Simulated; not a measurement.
**What a trial cell of Ga₃P relaxes into**

Method: DFT PBE, scalar-relativistic, plane waves, PAW. Cutoff 420 eV, Gaussian smearing, Γ-centred meshes. Cell and atoms relax first on a coarse mesh, the cell is then made exact in the group found at 0.06 to 0.08 Å, and last on a converged mesh; the steps can't lower the symmetry of their start. No spin polarisation.

This trial cell of Ga₃P was written down by chemical analogy (P-4m2, No. 115). Its size is a guess.

```cif
data_structure
_symmetry_space_group_name_H-M 'P 1'
_symmetry_Int_Tables_number 1
_cell_length_a 3.9500
_cell_length_b 3.9500
_cell_length_c 5.4000
_cell_angle_alpha 90.000
_cell_angle_beta 90.000
_cell_angle_gamma 90.000
_cell_volume 84.25
loop_
_atom_site_label
_atom_site_type_symbol
_atom_site_fract_x
_atom_site_fract_y
_atom_site_fract_z
_atom_site_occupancy
Ga1 Ga 0.50000 0.00000 0.75000 1
Ga2 Ga 0.00000 0.50000 0.25000 1
Ga3 Ga 0.50000 0.50000 0.50000 1
P1 P 0.00000 0.00000 0.00000 1
```

The zero of energy is the elements' standard structures at the same level; no fitted shifts are applied. The references include black phosphorus.

Problem. Describe the relaxed structure.

Solution. The symmetry stays P-4m2 (No. 115). The volume per atom grows by 7.1 %, from 21.1 to 22.5 Å³. The shortest distance goes from 2.39 Å (Ga–P and Ga–Ga) to 2.35 Å (Ga–P). The ratio c/a of the conventional cell changes by a factor of 1.27. Conventional cell: a = 3.728 Å, c = 6.489 Å. Around Ga on a site of symmetry 2mm lie 2 P at 2.35 Å and 2 Ga at 2.60 Å; Ga on a site of symmetry -4m2 has 4 Ga at 2.60 Å; P is surrounded by 4 Ga at 2.35 Å.

```cif
data_structure
_symmetry_space_group_name_H-M 'P 1'
_symmetry_Int_Tables_number 1
_cell_length_a 3.7282
_cell_length_b 3.7282
_cell_length_c 6.4890
_cell_angle_alpha 90.000
_cell_angle_beta 90.000
_cell_angle_gamma 90.000
_cell_volume 90.19
loop_
_atom_site_label
_atom_site_type_symbol
_atom_site_fract_x
_atom_site_fract_y
_atom_site_fract_z
_atom_site_occupancy
Ga1 Ga 0.50000 0.00000 0.77844 1
Ga2 Ga 0.00000 0.50000 0.22156 1
Ga3 Ga 0.50000 0.50000 0.50000 1
P1 P 0.00000 0.00000 0.00000 1
```

Problem. How does it come out in energy, and is it a metal?

Solution. The formation energy is −0.11 eV/atom and the gap on the 10×10×6 mesh of the 4-atom cell is 0 eV (a metal).

Whether it is stable depends on the other phases of the system, which aren't compared here.

The last run used Gaussian smearing of 0.10 eV. The reference form of P is held partly by dispersion forces, which this level lacks. A later test with randomly moved atoms came back to the same energy, though modes that don't fit the test's cell weren't probed.

Run times: of two of the runs behind this (PBE cell relaxation; inputs of 4 atoms), the shorter needed 22 s of wall time and the longer 37 s, on one thread of Intel Xeon 6975P-C (Granite Rapids). Launch command: `dft run input.yaml --threads 1 --pin off --max-ram 2560MiB --backend cpu --events-out ev --progress --plain --runs-dir out`. The hosts were shared, so the times are rough. The program was a development build.
